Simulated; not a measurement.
An input:

```yaml
crystal:
  lattice:
    - [2.8230581638, 0.0, 0.0]
    - [-1.4115290819, 2.4448400862, 0.0]
    - [0.0, 0.0, 9.2545807009]
  atoms:
    - { symbol: Al, position: [1.0, 0.0, 0.0] }
    - { symbol: Al, position: [1.0, 0.0, 0.5] }
    - { symbol: Al, position: [0.3333333333, 0.6666666667, 0.25] }
    - { symbol: Al, position: [0.6666666667, 0.3333333333, 0.75] }
hamiltonian:
  xc: r2scan
  pseudopotentials:
    kind: paw
    paw:
      Al: "pseudopotentials/Al.paw"
basis:
  ecutwfc: 500
  fft_grid_basis: typed
kpoints:
  mp_grid: { grid: [17, 17, 5], shift: [0, 0, 0] }
magnetization:
  spin_polarized: false
scf:
  occupations: { method: fermi_dirac, width: 0.1 }
```

Terminal output

```
Engine: dft, x86_64-unknown-linux-gnu
Pseudopotentials: kind: paw
Pseudopotential: Al, paw, valence charge 3, recommended cutoff 500 eV (meta_gga) 
Functional definition: r2SCAN
  parameter k0 = 0.174
  parameter k1 = 0.065
  parameter a1 = 4.9479
  exchange = r2scan_x(k0 = k0, k1 = k1, a1 = a1)
  correlation = r2scan_c
Crystal: 4 atoms, lattice volume = 63.874 Å³
Basis set: ecut = 500 eV, 1605 PW (Γ), exchange–correlation on 96×96×288 points (64 copies of the dense FFT grid, shifted against one another)
Bands: 10, of which v1, the nominal top of the filled ones, is band 6 counted from 1 (5 counted from 0)
Symmetry: 24 space group operations
Space group: P63/mmc (ITA 194), of the structure as read, at distance tolerance 4.0e-5 Å
k-points: 99 of 1445
Non-local potential: Al, projectors of the file, l = 0: 2, l = 1: 2, l = 2: 1
PAW form: soft (Blöchl's): semilocal exchange-correlation on the pseudo side does not see the compensation charge
PAW frozen core: Al, regenerated for the run's functional (the file was generated under x = pbe(κ = 0.804, μ = 0.2195149727645171), c = pbe(β = 0.06672455060314922))
PAW one-centre angular grid: Al, 302 points (default); XC on 160 Gauss nodes
Initial density: superposition of atomic densities (neutral atoms: chi_scale 0, normalization atom), corrected by the library's trained network
Initial wavefunctions: pseudopotential atomic-orbital guess
Functional: x = r2scan, c = r2scan; τ floored in thin density (d = 2e-4 eV/Å³)
SCF iter   1: F=—  HF=-2161.575825 eV  |F-HF|=—  |Δ(HF+E_count)|=         —  Δρ=3.42e-3  dr2=7.98e-3  dr2_τ=1.92e-2  ethr=1.77e-3  ⟨swp⟩=7.2  Hψ=8656  notcnv=0  defer=1
SCF iter   2: F=—  HF=-2161.603433 eV  |F-HF|=—  |Δ(HF+E_count)|=   2.76e-2  Δρ=2.90e-3  dr2=5.86e-3  dr2_τ=1.61e-5  ethr=6.65e-5  ⟨swp⟩=2.1  Hψ=2765  notcnv=0  defer=9
SCF iter   3: F=—  HF=-2161.602268 eV  |F-HF|=—  |Δ(HF+E_count)|=   1.17e-3  Δρ=4.25e-4  dr2=9.33e-5  dr2_τ=4.48e-6  ethr=4.89e-5  ⟨swp⟩=1.0  Hψ=981  notcnv=0  defer=9
SCF iter   4: F=—  HF=-2161.602281 eV  |F-HF|=—  |Δ(HF+E_count)|=   1.35e-5  Δρ=1.83e-4  dr2=1.61e-5  dr2_τ=3.81e-7  ethr=7.77e-7  ⟨swp⟩=1.5  Hψ=1258  notcnv=0  defer=9
SCF iter   5: F=—  HF=-2161.602292 eV  |F-HF|=—  |Δ(HF+E_count)|=   1.09e-5  Δρ=4.43e-5  dr2=4.90e-6  dr2_τ=1.24e-8  ethr=1.34e-7  ⟨swp⟩=2.3  Hψ=1566  notcnv=0  defer=9
SCF iter   6: F=—  HF=-2161.602291 eV  |F-HF|=—  |Δ(HF+E_count)|=   1.36e-6  Δρ=1.86e-5  dr2=2.65e-7  dr2_τ=8.07e-10  ethr=4.09e-8  ⟨swp⟩=2.1  Hψ=1419  notcnv=0  defer=9
SCF iter   7: F=-2161.602291 eV  HF=-2161.602291 eV  |F-HF|=8.59e-10  |Δ(HF+E_count)|=   7.07e-8  Δρ=2.11e-6  dr2=2.57e-9  dr2_τ=2.90e-11  ethr=8.33e-10  ⟨swp⟩=2.0  Hψ=1981  notcnv=0
SCF 1 converged in 7 iterations: F = -2161.602291 eV  dr2 = 2.57e-9
SCF converged after 7 iterations
Free energy (F): -2161.602291 eV
Harris-Foulkes:  -2161.602291 eV  (|F-HF|=8.59e-10)
Internal energy: -2161.555141 eV  (E = F + TS)
E sigma→0 (E₀):  -2161.578716 eV
Entropy (-TS):   -0.047150 eV (-11.787 meV/atom)
Fermi energy:    8.327826 eV
--- Per-component energies (eV) ---
  E_band       = 42.166323
  E_kinetic    = 93.878785
  E_local      = 43.064517  (includes V_loc(G=0)·N_el)
  E_nonlocal   = 38.554763
  E_hartree    = 0.482556
  E_xc         = -147.572209
  E_vxc        = -125.585410  (∫ρ·V_xc dr)
  E_paw        = -1892.443014  (= ΣΔE_a)
  E_vpaw       = -13.637929  (= ΣTr[D̂ρ^β])
  E_aug_tail   = -0.000003  (compensation charges beyond the density's cutoff)
  E_vtau       = 4.926471  (kinetic-family band-sum trace: ∫τ·v_τ [+ j·A + Jᵃ·Aᵃ] dr)
  E_ewald      = -297.280104
  E_core_change = -0.240432  (= ΣΔE_core)
  E_smearing   = -0.047150  (= −TS)
  E_closure    = 0.000000  (closes the sum)
  Σ components = -2161.602291   (vs F -2161.602291, Δ=0.00e0)
```

Launched by

```sh
dft run input.yaml --threads 1 --pin off --max-ram 3584MiB --backend cpu --events-out ev --progress --plain --runs-dir out
```

On 1 thread of Intel(R) Xeon(R) Platinum 8259CL CPU @ 2.50GHz (Skylake/Cascade Lake) (shared host) this took about 11 s of wall time and 11 s of CPU time.
